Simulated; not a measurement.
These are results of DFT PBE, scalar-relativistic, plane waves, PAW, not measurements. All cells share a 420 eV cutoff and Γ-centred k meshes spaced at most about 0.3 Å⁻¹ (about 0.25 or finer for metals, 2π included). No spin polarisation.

All energies are static (0 K, no zero-point motion).

Question: Order these relaxed structures of Li3ZrN2 by energy, lowest first, with the energy over the lowest of them.
A.

```xyz
6
Lattice="3.3085 0.0000 0.0000 -1.6543 2.8653 0.0000 0.0000 0.0000 5.7379" Properties=species:S:1:pos:R:3 pbc="T T T"
Li    0.0000    0.0000    2.8690
Li    0.0000    1.9102    3.8139
Li    1.6543    0.9551    1.9240
Zr    0.0000    0.0000    0.0000
N     1.6543    0.9551    4.3034
N     0.0000    1.9102    1.4345
```

B.

```xyz
6
Lattice="3.1814 0.0000 0.0000 -1.5907 2.7551 0.0000 0.0000 0.0000 9.9676" Properties=species:S:1:pos:R:3 pbc="T T T"
Li    1.5907    0.9184    2.7492
Li    1.5907    0.9184    7.2184
Li    0.0000    0.0000    0.0000
Zr    0.0000    0.0000    4.9838
N     0.0000    1.8368    6.2826
N     0.0000    1.8368    3.6851
```

Answer: B (0 meV/atom), A (20 meV/atom). Forms: B P-6m2; A P-3m1. Counting N atoms around Li and Zr (those within 1.25 times the shortest such distance or 1.15 times the sum of covalent radii; a plus sign parts nearer from farther groups; the shortest distance is added where it is long for a bond; a slash parts the counts of unlike sites): B has Li 3/6 from 4.1 Å, Zr 6; A has Li 3+1/6 from 2.4 Å, Zr 6. Both come from invented guesses. The lowest form computed isn't among them: it has space group P4mm (No. 99), 14.6 Å³/atom and lies 17 meV/atom below the best shown.

The k mesh leaves some 4 meV/atom of noise in the energy of each metallic cell. A magnetic state wasn't ruled out in cells without spin, among them P-6m2, P-3m1. Cells relaxed within their symmetry can be saddle points. Some candidate types were left out of the draw beforehand, so a known form may be missing.
